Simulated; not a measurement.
Energy ranking of B3N2 structures

These are results of DFT PBE, scalar-relativistic, plane waves, PAW, not measurements. Settings: cutoff 420 eV, Γ-centred meshes spaced at most about 0.3 Å⁻¹, and about 0.25 Å⁻¹ or finer for metals (2π included), Gaussian smearing. Spin is collinear in cells that carry moments; the others ran without spin or lost their moments.

Formation energies are uncorrected and refer to the elements' standard structures at the same level (N₂ as a molecule).

Temperature and zero-point effects are left out. Only the structures computed here compete, so a lower one can exist. Weakly bound directions are ill-defined at this level, which has no dispersion term (P-3m1 at 13.2 Å³/atom, R32, P6/mmm, P-62m, P4/mmm and others), and this can change margins and order among such cells. In P-3m1 at 13.2 Å³/atom, R32, P6/mmm, P-62m, P4/mmm and others an odd number of electrons in the primitive cell allows no gap without spin; a larger cell or a magnetic state could open one. The magnetic state reached may not be the lowest.

Invented guesses were relaxed alike, and ends that match in structure, energy and magnetic state were merged. ΔE counts from the first row. Coordination counts N atoms around B (those within 1.25 times the shortest such distance or 1.15 times the sum of covalent radii, 1.27 where that leaves under three; a plus sign parts nearer from farther groups; the shortest distance is added where it exceeds 1.18 times the sum of covalent radii; a slash parts the counts of unlike sites). The ends were matched against large subsets of the Crystallography Open Database and the Materials Project, so a missing match doesn't prove that a structure is unreported.

```csv
#,reached from,type and space group,atoms,Å³/atom,coordination,ΔE (meV/atom),gap on mesh (eV),moments,in databases
1,Ga3Ni2 type (P-3m1),P-3m1 (No. 164),5,13.2,B 3/6+6 from 4.4 Å,0,0.00,none,no match
2,Ni3Se2 type (R32),R32 (No. 155),5,11.3,B 2,26,0.00,none,no match
3,random cell,P6/mmm (No. 191),5,17.7,B 4+8 from 4.4 Å,871,0.00,none,no match
4,random cell,P-62m (No. 189),5,8.8,B 2,893,0.00,none,no match
5,"Th3Ga2 type (P4/mbm), changed on relaxing",P4/mmm (No. 123),5,15.8,B 2/4 from 2.7 Å,929,0.00,none,no match
6,anti-tetradymite type (R-3m),"anti-tetradymite, R-3m (No. 166)",5,5.7,B 3/6,1040,0.00,none,no match
7,random cell,P3m1 (No. 156),5,11.0,B 1+2,1164,0.00,none,no match
8,random cell with space group Fmm2,Fmm2 (No. 42),5,9.5,B 2/2+4 from 2.5 Å,1728,0.00,none,no match
9,In3Ni2 type (P-3m1),P-3m1 (No. 164),5,6.6,B 1+3/6 from 2.1 Å,1935,0.00,none,no match
10,Fe3Ge2 type (P-6m2),P-6m2 (No. 187),5,8.3,B 2/6 from 2.4 Å,1978,0.00,"parallel, 0.8 μB",no match
11,random cell,Pm-3m (No. 221),5,7.5,B 2,2749,0.00,none,no match
```

The lowest: Space group P-3m1 (No. 164), trigonal, a = 2.473 Å, c = 12.492 Å. B on a site of symmetry -3m has 6 B at 2.47 Å (long against covalent radii, as for large ions); around B on a site of symmetry 3m lie 3 N at 1.43 Å; N has 3 B at 1.43 Å. Its energy over the elements is −0.30 eV/atom. It lies below the elements, which doesn't yet make it stable against other compounds or structures. An observed structure of this formula, if there is one, may be missing.

```xyz
5
Lattice="2.4731 0.0000 0.0000 -1.2366 2.1418 0.0000 0.0000 0.0000 12.4916" Properties=species:S:1:pos:R:3 pbc="T T T"
B     0.0000    0.0000    0.0000
B     0.0000    1.4279    8.3395
B     1.2366    0.7139    4.1521
N     0.0000    1.4279    4.1526
N     1.2366    0.7139    8.3390
```

The second: Space group R32 (No. 155), trigonal, a = 3.966 Å, c = 12.457 Å. B is surrounded by 2 N at 1.45 Å and 2 B at 1.90 Å; around N lie 3 B at 1.45 Å. Counting N atoms around B, the first has B 3/6+6 from 4.4 Å and the second has B 2. The second holds B–B units of three or more atoms (shortest 1.90 Å); in the first the shortest B–B distance is 2.47 Å. Shaken at random and relaxed again, row 4 came back. Cells without such a test can be saddle points. Some types were kept out of the candidates beforehand, so the set may lack a known form.
